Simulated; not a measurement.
## One input, then a changed one: LaSb

First run: DFT, PBE, all-electron LAPW, scalar-relativistic.

Command: `dft run input.yaml --threads 1 --pin off --max-ram 2048MiB --backend cpu --events-out ev --progress --plain --runs-dir out` It took 22 s on 1 thread of Arm Neoverse V2, with other jobs on the host, peak memory 0.39 GiB.

```yaml
crystal:
  lattice:
    - [0.0, 3.2754055255, 3.2754055255]
    - [3.2754055255, 0.0, 3.2754055255]
    - [3.2754055255, 3.2754055255, 0.0]
  atoms:
    - { symbol: La, position: [0.0, 0.0, 0.0] }
    - { symbol: Sb, position: [0.5, 0.5, 0.5] }
kpoints:
  mp_grid: { grid: [11, 11, 11] }
  band_path:
    path:
      - [0.0, 0.0, 0.0]
      - [0.5, 0.0, 0.5]
      - [0.625, 0.25, 0.625]
      - [0.375, 0.375, 0.75]
      - [0.0, 0.0, 0.0]
      - [0.5, 0.5, 0.5]
      - [0.5, 0.25, 0.75]
      - [0.5, 0.0, 0.5]
    npoints: 14
scf:
  occupations: { method: fermi_dirac, width: 0.05 }
hamiltonian:
  xc: pbe
  pseudopotentials: { kind: all_electron, lapw: { basis_error: 0.0005 } }
output:
  forces: true
  stress: true
  eigenvalues: true
  populations: true
  dos: { projected: true, de: 0.2, e_range: [-14, 8] }
```

The cell comes from a relaxation on PAW files under the same functional, begun from a database entry that needn't be the ground state.

It converges in 7 SCF iterations at a pressure of -0.02 GPa.

The input is then changed:

```diff
   pseudopotentials: { kind: all_electron, lapw: { basis_error: 0.0005 } }
+  dispersion: d3bj
 output:
   populations: true
-  dos: { projected: true, de: 0.2, e_range: [-14, 8] }
```

**Question.** Predict the outcome of the changed run.

**Answer.** It converges in 7 SCF iterations at a pressure of -2.02 GPa. Results part of its log:
```
SCF 1 converged in 7 iterations: F = -407479.785902 eV  dr2 = 5.29e-9
NSCF: frozen V_eff on 99 k-points
SCF converged after 7 iterations
Free energy (F): -407479.785902 eV
Harris-Foulkes:  -407479.785902 eV  (|F-HF|=1.07e-8)
Internal energy: -407479.784139 eV  (E = F + TS)
E sigma→0 (E₀):  -407479.785020 eV
Entropy (-TS):   -0.001763 eV (-0.882 meV/atom)
Fermi energy:    12.053175 eV
--- Per-component energies (eV) ---
  E_band       = -3346.526010
  E_kinetic    = 432701.664282
  E_xc         = -10194.620528
  E_electrostatic = -829985.990416  (all electrons and nuclei)
  E_disp       = -0.837477  (pairwise vdW)
  E_smearing   = -0.001763  (= −TS)
  E_closure    = 0.000000  (closes the sum)
  E_atoms      = -407467.420902  (free atoms, spherical and without spin; not in F)
  Σ components = -407479.785902   (vs F -407479.785902, Δ=0.00e0)
  Basis errors (estimates in eV, not in F): energy 2.1e-4 per atom: plane waves 1.8e-4 (9.8e-5 summed), levels above the bands 1.9e-19, relativity 7.5e-9, radial functions 2.4e-5, core shells 6.9e-11; eigenvalues (radial functions only) 5.6e-7; not estimated: angular momenta, meshes, grids; target (lapw.basis_error) 5.0e-4; muffin-tin radii Sb 1.669 Å, La 1.606 Å
--- Forces (eV/Å), atoms counted from 1 ---
  atom   1  La     0.00000000     0.00000000    -0.00000000
  atom   2  Sb     0.00000000    -0.00000000     0.00000000
  max |Σ_I F_I| component: 1.52e-30 eV/Å
--- Stress (GPa, compression-positive) ---
       -2.018061      -0.000000       0.000000
       -0.000000      -2.018061      -0.000000
        0.000000      -0.000000      -2.018061
  P = ⅓ Tr σ = -2.0181 GPa (-20.181 kbar)
--- Band table (eV; the first three rows and the last of 56) ---
  k-point 0: bands = ["-247.4270", "-181.0100", "-181.0100", "-181.0100", "-130.8022", "-85.0089", "-85.0089", "-85.0089", "-84.9863", "-84.9863", "-83.7696", "-83.7696", "-83.7696", "-20.5720", "-15.6062", "-15.6062", "-15.5805", "-15.5805", "-15.5805", "-4.1842", "-4.1842", "-4.1842", "3.1648", "12.2197", "12.2197", "12.2197", "13.3241", "13.3241", "13.3241", "13.8982", "13.9748", "13.9748"]
  k-point 1: bands = ["-247.4270", "-181.0100", "-181.0100", "-181.0100", "-130.8022", "-85.0089", "-85.0089", "-85.0089", "-84.9863", "-84.9863", "-83.7696", "-83.7696", "-83.7696", "-20.5708", "-15.6063", "-15.6063", "-15.5804", "-15.5804", "-15.5804", "-4.2096", "-4.1846", "-4.1846", "3.2481", "11.7687", "11.9453", "11.9453", "13.3511", "13.4176", "13.4176", "13.9804", "14.0500", "14.0500"]
  k-point 2: bands = ["-247.4270", "-181.0100", "-181.0100", "-181.0100", "-130.8022", "-85.0089", "-85.0089", "-85.0089", "-84.9863", "-84.9863", "-83.7696", "-83.7696", "-83.7696", "-20.5674", "-15.6067", "-15.6067", "-15.5803", "-15.5801", "-15.5801", "-4.2764", "-4.1858", "-4.1858", "3.4796", "10.9003", "11.4373", "11.4373", "13.3787", "13.6222", "13.6222", "14.0989", "14.1150", "14.1150"]
  k-point 55: bands = ["-247.4270", "-181.0100", "-181.0100", "-181.0100", "-130.8022", "-85.0089", "-85.0089", "-85.0089", "-84.9863", "-84.9863", "-83.7696", "-83.7696", "-83.7696", "-20.5539", "-15.6067", "-15.6012", "-15.5798", "-15.5793", "-15.5779", "-4.3438", "-4.3397", "-4.2686", "3.9979", "10.2237", "10.6239", "10.7435", "13.5806", "13.7928", "14.0827", "14.0961", "14.1465", "14.2012"]
--- Löwdin populations: 2 sites ---
  site symbol       q [e]
     0     La     56.5973
     1     Sb     51.3765
  spilling = 0.000243 (of n_electrons = 108.000000)
```
